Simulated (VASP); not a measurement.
Runs of VASP 6.6.1 on SiS2. Symmetry: P3m1, No. 156, trigonal system. The conventional cell has a = 4.435 Å, b = 4.435 Å, c = 4.915 Å, α = 90.00°, β = 90.00°, γ = 120.00°. Si (site symmetry 3m) has 3 S at 2.63 Å as nearest neighbours. S (site symmetry 3m) is surrounded by 2 S at 2.33 to 2.59 Å. S (site symmetry 3m) is surrounded by 2 S at 2.33 to 2.59 Å and 3 Si at 2.63 Å. The cell was built by a generator and needn't be a form met in nature.

| task | level | potentials or basis | cell | k mesh | cutoff (eV) | smearing | grid for exact exchange (PRECFOCK) | exchange at q = 0 | gap on the mesh (eV) | pressure (GPa) | largest force (eV/Å) |
| --- | --- | --- | --- | --- | --- | --- | --- | --- | --- | --- | --- |
| core levels | BLYP+D3(BJ) | VASP PAW PBE potentials, release 54 (Si, S) | atoms moved at random, drawn with an rms of 0.02 Å | 7 × 7 × 6 | 500 | gaussian 0.1 eV | - | - | none | -5.2 | 0.91 |
| single point | PBE | VASP PAW PBE potentials, release 64 (Si, S) | as given | 7 × 7 × 6 | 520 | fermi-dirac 0.05 eV | - | - | none | (b) | 0.92 |
| relaxation of cell and atoms | LDA | VASP PAW LDA potentials, release 64 (Si, S) | relaxed | 7 × 7 × 6 | 600 | gaussian 0.05 eV | - | - | none | 0.0 | 0.01 |
| single point | HF | VASP PAW PBE potentials, release 64 (Si, S) | as given | 5 × 5 × 4 | 520 | gaussian 0.1 eV | Fast | default | 4.99 | (a) | 3.77 |

Alike in all rows: no spin polarisation.

Q: Fill in the values left out.

A: (a) -2.2; (b) -5.6.

Caveats: the PAW data sets were made with another functional, which shifts forces and pressure a little (some runs); pairwise dispersion overbinds metals, which lowers pressure and volume (some runs); an odd mesh through Γ misses points on the zone boundary, where band edges often lie (some runs).

A gap of «none» marks a metal or a gap under the smearing width.

Timing: 4 timed runs behind this (inputs of 3 atoms) took 31 s to 12 min of wall time each, on one MPI rank of AMD EPYC 9R45 (Zen 5). For example: PBE single point, 31 s; HF single point, 11 min; LDA cell relaxation, 12 min. Launch command of the longest: `mpirun -np 1 vasp_std > vasp.out`. This isn't a like-for-like benchmark. The hosts were shared with other jobs, which can slow a run.
